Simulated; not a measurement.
An input:

```yaml
crystal:
  lattice:
    - [0.0, 3.0467578305, 3.0467578305]
    - [3.0467578305, 0.0, 3.0467578305]
    - [3.0467578305, 3.0467578305, 0.0]
  atoms:
    - { symbol: W, position: [0.125, 0.125, 0.125] }
    - { symbol: W, position: [0.875, 0.875, 0.875] }
hamiltonian:
  xc: rpbe
  pseudopotentials:
    kind: paw
    paw:
      W: "pseudopotentials/W.paw"
basis:
  ecutwfc: 420
  fft_grid_basis: typed
kpoints:
  mp_grid: { grid: [11, 11, 11], shift: [0, 0, 0] }
magnetization:
  spin_polarized: false
scf:
  occupations: { method: fermi_dirac, width: 0.1 }
  lower_state_search: "off"
output:
  stress: true
```

and its output:

```
Engine: dft, x86_64-unknown-linux-gnu
Pseudopotentials: kind: paw
Pseudopotential: W, paw, valence charge 14, recommended cutoff 420 eV (normal) 
Functional definition: RPBE
  parameter kappa = 0.804
  parameter beta = 0.06672455060314922
  exchange = rpbe_x(kappa = kappa, mu = beta*pi^2/3)
  correlation = pbe_c(beta = beta)
Crystal: 2 atoms, lattice volume = 56.564 Å³
Basis set: ecut = 420 eV, 1067 PW (Γ)
Bands: 18, of which v1, the nominal top of the filled ones, is band 14 counted from 1 (13 counted from 0)
Symmetry: 48 space group operations
Space group: Fd-3m (ITA 227), of the structure as read, at distance tolerance 3.8e-5 Å
k-points: 56 of 1331
Non-local potential: W, projectors of the file, l = 0: 3, l = 1: 2, l = 2: 2, l = 3: 1
PAW form: soft (Blöchl's): semilocal exchange-correlation on the pseudo side does not see the compensation charge
PAW frozen core: W, regenerated for the run's functional, and the local potential with it (the file was generated under x = pbe(κ = 0.804, μ = 0.2195149727645171), c = pbe(β = 0.06672455060314922))
PAW one-centre angular grid: W, 590 points (default); XC on 64 Gauss nodes
Initial density: superposition of atomic densities (neutral atoms: chi_scale 0, normalization atom), corrected by the library's trained network
Initial wavefunctions: pseudopotential atomic-orbital guess
Functional: x = rpbe, c = pbe(β = 0.06672455060314922)
SCF iter   1: F=—  HF=-20789.740471 eV  |F-HF|=—  |Δ(HF+E_count)|=         —  Δρ=5.16e-3  dr2=1.40e-2  ethr=1.77e-3  ⟨swp⟩=5.0  Hψ=4702  notcnv=0
SCF iter   2: F=—  HF=-20789.739188 eV  |F-HF|=—  |Δ(HF+E_count)|=   1.28e-3  Δρ=3.09e-3  dr2=5.76e-3  ethr=5.00e-5  ⟨swp⟩=1.1  Hψ=1471  notcnv=0
SCF iter   3: F=—  HF=-20789.738241 eV  |F-HF|=—  |Δ(HF+E_count)|=   9.46e-4  Δρ=4.04e-4  dr2=1.04e-4  ethr=2.06e-5  ⟨swp⟩=2.0  Hψ=1337  notcnv=0
SCF iter   4: F=—  HF=-20789.738284 eV  |F-HF|=—  |Δ(HF+E_count)|=   4.25e-5  Δρ=1.04e-4  dr2=7.65e-6  ethr=3.72e-7  ⟨swp⟩=2.1  Hψ=1350  notcnv=0
SCF iter   5: F=—  HF=-20789.738293 eV  |F-HF|=—  |Δ(HF+E_count)|=   8.67e-6  Δρ=3.24e-5  dr2=6.24e-7  ethr=2.73e-8  ⟨swp⟩=2.0  Hψ=1359  notcnv=0
SCF iter   6: F=-20789.738294 eV  HF=-20789.738294 eV  |F-HF|=9.96e-8  |Δ(HF+E_count)|=   1.42e-6  Δρ=8.10e-6  dr2=3.49e-8  ethr=3.57e-10  ⟨swp⟩=5.0  Hψ=3506  notcnv=0
SCF 1 converged in 6 iterations: F = -20789.738294 eV  dr2 = 3.49e-8
SCF converged after 6 iterations
Free energy (F): -20789.738294 eV
Harris-Foulkes:  -20789.738294 eV  (|F-HF|=9.96e-8)
Internal energy: -20789.633196 eV  (E = F + TS)
E sigma→0 (E₀):  -20789.685745 eV
Entropy (-TS):   -0.105098 eV (-52.549 meV/atom)
Fermi energy:    10.417047 eV
--- Per-component energies (eV) ---
  E_band       = -468.054417
  E_kinetic    = 885.512927
  E_local      = -2375.908102  (includes V_loc(G=0)·N_el)
  E_nonlocal   = 7.612681
  E_hartree    = 864.263598
  E_xc         = -525.676796
  E_vxc        = -465.502536  (∫ρ·V_xc dr)
  E_paw        = -17150.401753  (= ΣΔE_a)
  E_vpaw       = -248.293848  (= ΣTr[D̂ρ^β])
  E_aug_tail   = -0.000123  (compensation charges beyond the density's cutoff)
  E_ewald      = -2495.000479
  E_core_change = -0.035149  (= ΣΔE_core)
  E_smearing   = -0.105098  (= −TS)
  E_closure    = 0.000000  (closes the sum)
  Σ components = -20789.738294   (vs F -20789.738294, Δ=0.00e0)
--- Stress (GPa, compression-positive) ---
      -10.423923      -0.000000      -0.000000
       -0.000000     -10.423923       0.000000
       -0.000000      -0.000000     -10.423923
  P = ⅓ Tr σ = -10.4239 GPa (-104.239 kbar)
```

Time and hardware: the RPBE equation of state behind this (2 atoms in its input) took 0.73 s of wall time on 2 threads of Intel Xeon 6975P-C (Granite Rapids). The host was shared, and the program was a development build.
